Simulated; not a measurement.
All numbers below come from DFT PBE, scalar-relativistic, plane waves, PAW. All cells share a 420 eV cutoff and Γ-centred k meshes spaced at most about 0.3 Å⁻¹ (about 0.25 or finer for metals, 2π included). No spin polarisation.

These are static total energies at zero pressure.

Two relaxed structures of BiAs2:

A.

```yaml
crystal:
  lattice:
    - [4.69340, 0.00000, 0.00000]
    - [-2.34670, 4.06460, 0.00000]
    - [0.00000, 0.00000, 3.79013]
  atoms:
    - { symbol: Bi, position: [0.00000, 0.00000, 0.00000] }
    - { symbol: As, position: [0.33333, 0.66667, 0.50000] }
    - { symbol: As, position: [0.66667, 0.33333, 0.50000] }
```

B.

```yaml
crystal:
  lattice:
    - [0.00000, 4.11469, 4.11469]
    - [4.11469, 0.00000, 4.11469]
    - [4.11469, 4.11469, 0.00000]
  atoms:
    - { symbol: Bi, position: [0.50000, 0.50000, 0.50000] }
    - { symbol: Bi, position: [0.75000, 0.75000, 0.75000] }
    - { symbol: As, position: [0.12500, 0.12500, 0.12500] }
    - { symbol: As, position: [0.62500, 0.12500, 0.12500] }
    - { symbol: As, position: [0.12500, 0.12500, 0.62500] }
    - { symbol: As, position: [0.12500, 0.62500, 0.12500] }
```

Question: Which is lower in energy, and by how much?

Answer: A is lower, by 60 meV/atom. A has space group P6/mmm (No. 191), 24.1 Å³/atom and no gap on its mesh; B has the cubic Laves (C15) type, space group Fd-3m (No. 227), 23.2 Å³/atom and no gap. Counting As atoms around Bi (those within 1.25 times the shortest such distance or 1.15 times the sum of covalent radii; the shortest distance is added where it is long for a bond), A has Bi 12 from 3.3 Å and B has Bi 12 from 3.4 Å. The lower one is the more open, so pressure narrows the difference. Even the lower one lies +0.35 eV/atom against the reference forms of the elements (uncorrected), so neither is stable at this level. In A, Bi is surrounded by 12 As at 3.31 Å and 2 Bi at 3.79 Å; around As lie 3 As at 2.71 Å and 6 Bi at 3.31 Å. In B, Bi has 12 As at 3.41 Å and 4 Bi at 3.56 Å; around As lie 6 As at 2.91 Å and 6 Bi at 3.41 Å. Both come from invented guesses.

Spin–orbit coupling, which can matter for Bi, is left out. In P6/mmm an odd number of electrons in the primitive cell allows no gap without spin; a larger cell or a magnetic state could open one. Cells relaxed within their symmetry can be saddle points.
